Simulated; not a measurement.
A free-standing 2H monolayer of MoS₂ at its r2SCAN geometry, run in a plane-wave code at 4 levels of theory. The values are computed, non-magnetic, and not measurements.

The LDA input:
```yaml
crystal:
  lattice:
    - [3.1838772673, 0.0, 0.0]
    - [-1.5919386337, 2.757318596, 0.0]
    - [0.0, 0.0, 30.5725179208]
  atoms:
    - { symbol: Mo, position: [0.3333333333, 0.6666666667, 0.2943820337] }
    - { symbol: S, position: [0.6666666667, 0.3333333333, 0.3451609902] }
    - { symbol: S, position: [0.6666666667, 0.3333333333, 0.2436030772] }
  periodic: [true, true, false]
kpoints:
  mp_grid: { grid: [12, 12, 1] }
  band_path:
    path: [[0.0, 0.0, 0.0], [0.5, 0.0, 0.0], [0.3333333333, 0.3333333333, 0.0]]
    npoints: 1
hamiltonian:
  xc: lda
scf:
  occupations: { method: fixed }
  n_extra_bands: 4
output:
  forces: true
  stress: true
  eigenvalues: true
```

Main results, then, where recorded, the levels near the gap in eV from the Fermi energy (columns number the bands from 0), one row a point of the path (Γ, M, K):
```
Crystal: 3 atoms, lattice volume = 268.395 Å³
Symmetry: 12 space group operations
Space group: P-6m2 (ITA 187)
```
```
Basis set: ecut = 420 eV, 5275 PW (Γ)
Bands: 17, of which v1, the nominal top of the filled ones, is band 13 counted from 1 (12 counted from 0)
k-points: 19 of 144 (time reversal used)
Free energy (F): -6584.730260 eV
Fermi energy:    -6.154825 eV
--- Forces (eV/Å), atoms counted from 1 ---
  atom   1  Mo      0.00000      0.00000      0.00000
  atom   2  S       0.00000      0.00000    -0.41348
  atom   3  S       0.00000      0.00000      0.41348
--- 2D stress c σ (N/m, compression-positive) ---
       -4.204152       0.000000       0.000000
        0.000000      -4.204152       0.000000
        0.000000       0.000000       0.000000
  P = ½ c Tr σ = -4.2042 N/m
```
```tsv
band_9	band_10	band_11	band_12	band_13	band_14	band_15
-1.764	-1.567	-1.567	0.000	2.732	2.732	3.020
-3.224	-1.833	-1.004	-0.650	2.189	2.709	3.806
-3.544	-2.885	-2.106	-0.069	1.590	3.029	3.532
```

The LDA gap is indirect, 1.59 eV (Γ to K), below the direct gap of 1.66 eV at K.

Q: In the first input these blocks are replaced (the band path and keys that only write files left aside):
```yaml
hamiltonian:
  xc: pbe
scf:
  occupations: { method: fixed }
  n_extra_bands: 8
magnetization:
  noncollinear: true
  spin_orbit: true
```
What comes out?

A:
```
Basis set: ecut = 420 eV, 5275 PW (Γ)
Bands: 34, of which v1, the nominal top of the filled ones, is band 26 counted from 1 (25 counted from 0)
k-points: 19 of 144 (time reversal used)
Free energy (F): -6763.992397 eV
Fermi energy:    -5.902987 eV
--- Forces (eV/Å), atoms counted from 1 ---
  atom   1  Mo      0.00000      0.00000      0.00000
  atom   2  S       0.00000      0.00000      0.19884
  atom   3  S       0.00000      0.00000    -0.19884
--- 2D stress c σ (N/m, compression-positive) ---
        0.426036       0.000000       0.000000
        0.000000       0.426036       0.000000
        0.000000       0.000000       0.000000
  P = ½ c Tr σ = 0.4260 N/m
```
```tsv
band_18	band_19	band_20	band_21	band_22	band_23	band_24	band_25	band_26	band_27	band_28	band_29	band_30	band_31
-1.785	-1.785	-1.636	-1.636	-1.551	-1.551	-0.006	-0.006	2.674	2.674	2.754	2.754	2.995	2.995
-3.248	-3.248	-1.885	-1.885	-1.057	-1.057	-0.667	-0.667	2.175	2.175	2.708	2.708	3.845	3.845
-3.619	-3.603	-2.931	-2.880	-2.180	-2.156	-0.149	0.000	1.582	1.585	3.045	3.076	3.454	3.595
```
The PBE+SOC gap is direct at K: 1.58 eV. The mean in-plane stress at these positions is +0.43 N/m, compression counted positive.

r2SCAN. Against the first input these blocks differ (the band path and keys that only write files left aside):
```yaml
hamiltonian:
  xc: r2scan
```

```
Basis set: ecut = 500 eV, 6765 PW (Γ)
Bands: 17, of which v1, the nominal top of the filled ones, is band 13 counted from 1 (12 counted from 0)
k-points: 19 of 144 (time reversal used)
Free energy (F): -6782.120809 eV
Fermi energy:    -6.105122 eV
--- Forces (eV/Å), atoms counted from 1 ---
  atom   1  Mo      0.00000      0.00000      0.00000
  atom   2  S       0.00000      0.00000    -0.00284
  atom   3  S       0.00000      0.00000      0.00284
--- 2D stress c σ (N/m, compression-positive) ---
       -0.028424       0.000000       0.000000
        0.000000      -0.028424       0.000000
        0.000000       0.000000       0.000000
  P = ½ c Tr σ = -0.0284 N/m
```
```tsv
band_9	band_10	band_11	band_12	band_13	band_14	band_15
-1.909	-1.714	-1.714	0.000	2.884	2.884	3.144
-3.434	-2.022	-1.174	-0.700	2.309	2.839	4.141
-3.789	-3.057	-2.320	-0.089	1.675	3.261	3.710
```

With r2SCAN the valence top lies at Γ and the conduction bottom at K, 1.67 eV higher; the smallest vertical gap, at K, is 1.76 eV. The mean stress is close to zero (-0.03 N/m).

Q: In the first input these blocks are replaced (the band path and keys that only write files left aside):
```yaml
kpoints:
  mp_grid: { grid: [6, 6, 1] }
hamiltonian:
  xc: hse06
```
What comes out?

A:
```
Basis set: ecut = 420 eV, 5275 PW (Γ)
Bands: 17, of which v1, the nominal top of the filled ones, is band 13 counted from 1 (12 counted from 0)
k-points: 7 of 36 (time reversal used)
Exchange kernel: α = 0.2500, screened, ω = 0.2079 Å⁻¹, Wigner–Seitz truncation, v(0) = 1044.4973 eV·Å³, q-mesh 6×6×1
hybrid outer 1: dexx = +8.630e-3 eV, tail = 1.18e-5 eV
hybrid outer 2: dexx = +3.177e-7 eV, tail = 6.53e-9 eV, Δε = 1.09e-3 eV, ΔF = 9.92e-4 eV/Å
Free energy (F): -6765.817826 eV
Fermi energy:    -6.394488 eV
--- Forces (eV/Å), atoms counted from 1 ---
  atom   1  Mo      0.00000      0.00000      0.00000
  atom   2  S       0.00000      0.00000    -0.31523
  atom   3  S       0.00000      0.00000      0.31523
--- 2D stress c σ (N/m, compression-positive) ---
       -2.507055       0.000000       0.000000
        0.000000      -2.507055       0.000000
        0.000000       0.000000       0.000000
  P = ½ c Tr σ = -2.5071 N/m
```
```tsv
band_9	band_10	band_11	band_12	band_13	band_14	band_15
-2.058	-1.740	-1.740	0.000	3.506	3.506	3.776
-3.632	-2.190	-1.223	-0.783	2.883	3.453	4.757
-4.117	-3.277	-2.518	-0.011	2.106	3.914	4.373
```
HSE06 gives an indirect gap of 2.11 eV, from Γ to K; the least direct gap is 2.12 eV at K. Least and direct gap differ so little that the kind isn't settled. The mean in-plane stress at these positions is -2.5 N/m, compression counted positive. (The program warns that its thresholds are loose for a hybrid's stress.)

The hybrids run on coarser meshes, which limits their stresses and small splittings of levels.

Totals of different functionals, or with and without spin-orbit coupling, can't be compared.

Only the levels marked +SOC include spin-orbit coupling.

The meshes of the hybrids are coarse, so their gaps aren't converged to the digits shown.

Time and hardware: 7 timed runs behind this (inputs of 3 atoms) took 3.2 to 53 s of wall time each (median 18 s), on 4 threads of Arm Neoverse V2. Of these: LDA single point, 3.2 s; PBE band structure, 4.6 s; r2SCAN single point, 9.3 s; PBE relaxation, 18 s; r2SCAN relaxation, 25 s; HSE06 single point, 53 s. Launch command: `dft run input.yaml --threads 4 --pin off --max-ram 7372MiB --backend cpu --events-out ev --progress --plain --runs-dir out`. The times give a sense of scale, and aren't a controlled comparison. The hosts were shared, so the times are rough. The program was a development build.
